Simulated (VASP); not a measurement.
**PtS: single point with LDA+U**

The system is PtS.

```xyz
2
Lattice="0.0000 2.8954 2.8954 2.8954 0.0000 2.8954 2.8954 2.8954 0.0000" Properties=species:S:1:pos:R:3 pbc="T T T"
Pt    0.0000    0.0000    0.0000
S     1.4477    1.4477    1.4477
```

The cell comes from a database or a generator and needn't be the stable form of this composition.

```json
{"Program": "VASP 6.6.1", "Task": "single point", "Functional": "LDA", "Potentials or basis": "VASP PAW LDA potentials, release 64 (Pt, S)", "Cutoff": "520 eV", "k mesh": "6 × 6 × 6", "Occupations": "gaussian, width 0.05 eV", "Spin": "collinear spin, ferromagnetic start", "Starting moments": "[0.5, 0.0] μB", "Hubbard terms": "Pt d U = 8 eV", "Further INCAR settings": "ALGO = Fast; EDIFF = 1e-06"}
```

```json
{
  "Pressure": "-22.5 GPa",
  "Band gap on the k mesh": "none (metal or under the smearing width)",
  "Net moment": "0.00 μB per cell",
  "Valence electrons inside the program's atomic spheres": "Pt 9.67; S 3.45"
}
```

Levels at points of the mesh, in eV from the Fermi level:
Spin up:
```tsv
k point	band 4	band 5	band 6	band 7	band 8	band 9	band 10	band 11	band 12
(0.00, 0.00, 0.00)	-5.14	-3.68	-3.68	1.60	1.72	1.72	1.72	7.96	7.96
(0.50, 0.00, 0.00)	-4.33	-3.41	-3.41	-2.56	0.57	0.57	3.77	7.98	8.56
(0.50, 0.50, 0.00)	-4.05	-3.36	-2.75	-2.46	-0.95	-0.95	5.26	5.59	9.40
```
Spin down:
| k point | band 4 | band 5 | band 6 | band 7 | band 8 | band 9 | band 10 | band 11 | band 12 |
| --- | --- | --- | --- | --- | --- | --- | --- | --- | --- |
| (0.00, 0.00, 0.00) | -5.14 | -3.68 | -3.68 | 1.60 | 1.72 | 1.72 | 1.72 | 7.96 | 7.96 |
| (0.50, 0.00, 0.00) | -4.33 | -3.41 | -3.41 | -2.56 | 0.57 | 0.57 | 3.77 | 7.98 | 8.56 |
| (0.50, 0.50, 0.00) | -4.05 | -3.36 | -2.75 | -2.46 | -0.95 | -0.95 | 5.26 | 5.59 | 9.40 |

Eigenvalues of the final occupation matrices:
| site | spin | trace | eigenvalues |
| --- | --- | --- | --- |
| site 1 d | 1 | 4.48 | 0.86 0.86 0.86 0.95 0.95 |
| site 1 d | 2 | 4.48 | 0.86 0.86 0.86 0.95 0.95 |

Wall time 13 s on 1 thread of AMD EPYC 9R45 (Zen 5), on a shared host, peak memory 0.13 GiB.

The run has no spin-orbit coupling, so splittings on Pt are missing. The state reached can hang on the start; a lower one may exist.
